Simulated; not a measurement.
## 4 guesses for Si and where they end

All numbers below come from an electronic-structure code, DFT PBE, scalar-relativistic, plane waves, PAW. All cells share a 420 eV cutoff and Γ-centred k meshes spaced at most about 0.3 Å⁻¹ (about 0.25 or finer for metals, 2π included). No spin polarisation in the final relaxations.

Each guess was relaxed in cell and atoms at zero pressure, within the symmetry of its start. These are static total energies at zero pressure. Coordination counts all near atoms (those within 1.25 times the shortest such distance or 1.15 times the sum of covalent radii; a plus sign parts nearer from farther groups; a slash parts the counts of unlike sites).

```
guess                           made from  start group  V start (Å³/atom)  end group  V end (Å³/atom)  coordination at the end  gap on mesh (eV)  E over the lowest end (meV/atom)
    1  4-, 6-connected net of one element         C2/c               12.8       C2/c             15.9                   Si 7/8                 0                                 0
    2  3-, 4-connected net of one element         Pmna               19.2       Pmna             26.8                   Si 3/4              0.26                               143
    3      6-connected net of one element         Pbcm               13.4       Pbcm             16.9                 Si 4+2/6                 0                                52
    4      4-connected net of one element     I4_1/amd               14.1          ?                ?                        ?                 ?                                 ?
```

Guess 4 as it starts:

```
CELL_PARAMETERS angstrom
-2.04665 2.04665 3.36691
2.04665 -2.04665 3.36691
2.04665 2.04665 -3.36691
ATOMIC_POSITIONS crystal
Si 0.87500 0.62500 0.25000
Si 0.37500 0.62500 0.25000
Si 0.37500 0.62500 0.75000
Si 0.37500 0.12500 0.75000
```

Q: Predict the end of this guess and its energy over the lowest end.

A: It ends in space group Fd-3m (No. 227), with a = 7.014 Å, 21.6 Å³/atom and no gap. It lies 233 meV/atom over the lowest end, above guess 2 and so the highest of the set. Counting all near atoms, this end has Si 6 and the lowest (guess 1) has Si 7/8.

```
Si
1.0
     0.00000    3.50716    3.50716
     3.50716    0.00000    3.50716
     3.50716    3.50716    0.00000
Si
4
Direct
  0.62500 0.12500 0.12500
  0.12500 0.12500 0.62500
  0.12500 0.62500 0.12500
  0.12500 0.12500 0.12500
```

Kohn–Sham gaps at this level usually fall short of measured ones. Cells relaxed within their symmetry can be saddle points. The part of the Crystallography Open Database at hand lists Si in space groups No. 64, 74, 164, 191, 194 and others; sharing a group (Fd-3m) doesn't make a cell the listed structure. Some types were kept out of the candidates beforehand, so the set may lack a known form.

The high energy of guess 4 follows from how its atoms are connected. Its silicon atoms form corner-sharing tetrahedra, so each has six equal neighbours and many bond angles are those of a triangle. With four valence electrons per atom, these contacts can't all be two-electron bonds, and the angles suit sp³ hybrids poorly. The bonding is therefore probably delocalised and electron-poor, in keeping with the missing gap. The large voids between the tetrahedra also deny this end the compact packing that probably helps the denser metallic ends.

Neither density nor coordination alone orders the set: guess 2 is more open and has fewer neighbours, yet lies below guess 4. Its small gap suggests that more of its electrons are held in localised bonds, despite the undercoordinated sites.

The dense metal at the bottom shouldn't be read as the ground state of silicon, which at zero pressure is the tetrahedral, semiconducting diamond structure. That form is absent from these ends, so the contradiction stems from the choice of candidates rather than from the functional.

Time and hardware: 4 of the runs behind this (PBE cell relaxation; inputs of 4 to 12 atoms) took 2.1 to 5 min of wall time each, on one thread of Arm Neoverse V1 or Arm Neoverse V2. Launch command: `dft run input.yaml --threads 1 --pin off --max-ram 2560MiB --backend cpu --events-out ev --progress --plain --runs-dir out`. The hosts were shared, and the program was a development build.
